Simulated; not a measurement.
The calculation used DFT PBE, scalar-relativistic, plane waves, PAW. Cutoff 420 eV, Γ-centred meshes of about 0.25 Å⁻¹ or finer for metals and 0.3 Å⁻¹ for insulators (2π included), Gaussian smearing. Collinear spin where magnetic atoms keep a moment.

These are static total energies at zero pressure.

Two relaxed structures of Ca₂RuO₃:

A. (no moments)

```cif
data_structure
_symmetry_space_group_name_H-M 'Immm'
_symmetry_Int_Tables_number 71
_cell_length_a 3.2939
_cell_length_b 3.7426
_cell_length_c 12.8136
_cell_angle_alpha 90.000
_cell_angle_beta 90.000
_cell_angle_gamma 90.000
_cell_volume 157.96
loop_
_atom_site_label
_atom_site_type_symbol
_atom_site_symmetry_multiplicity
_atom_site_Wyckoff_symbol
_atom_site_fract_x
_atom_site_fract_y
_atom_site_fract_z
_atom_site_occupancy
Ca1 Ca 4 i 0.50000 0.50000 0.84540 1
Ru1 Ru 2 a 0.00000 0.00000 0.00000 1
O1 O 2 d 0.00000 0.50000 0.00000 1
O2 O 4 i 0.00000 0.00000 0.83404 1
```

B. (no moments)

```cif
data_structure
_symmetry_space_group_name_H-M 'Immm'
_symmetry_Int_Tables_number 71
_cell_length_a 3.3733
_cell_length_b 4.6579
_cell_length_c 9.4213
_cell_angle_alpha 90.000
_cell_angle_beta 90.000
_cell_angle_gamma 90.000
_cell_volume 148.03
loop_
_atom_site_label
_atom_site_type_symbol
_atom_site_symmetry_multiplicity
_atom_site_Wyckoff_symbol
_atom_site_fract_x
_atom_site_fract_y
_atom_site_fract_z
_atom_site_occupancy
Ca1 Ca 4 i 0.00000 0.00000 0.66658 1
Ru1 Ru 2 a 0.00000 0.00000 0.00000 1
O1 O 4 j 0.50000 0.00000 0.85056 1
O2 O 2 d 0.00000 0.50000 0.00000 1
```

Question: Which would you expect to be lower, and how large is the difference?

Answer: A is lower, by 150 meV/atom. A has space group Immm (No. 71), 13.2 Å³/atom and no gap on its mesh; B has space group Immm (No. 71), 12.3 Å³/atom and no gap. Counting O atoms around Ca and Ru (those within 1.25 times the shortest such distance or 1.15 times the sum of covalent radii; a plus sign parts nearer from farther groups), A has Ca 7, Ru 2+2 and B has Ca 6, Ru 6. The lower one is the more open, so pressure narrows the difference. Both come from trial cells of a structure search.

Trial moments fell under 0.15 μB along the way in Immm; another start might hold them. Cells relaxed within their symmetry can be saddle points.

Wall time of the runs, where recorded: PBE cell relaxation (4 runs, 6 atoms), 6.8 to 16 min each on one thread; PBE phonon run, 22 min on 3 threads. They ran on Intel Xeon at 2.5 GHz (Skylake/Cascade Lake). Launch command of the longest: `dft run input.yaml --threads 3 --pin off --max-ram 7680MiB --backend cpu --events-out ev --progress --plain --runs-dir out`. The times give a sense of scale, and aren't a controlled comparison. The hosts were shared, and the program was a development build.
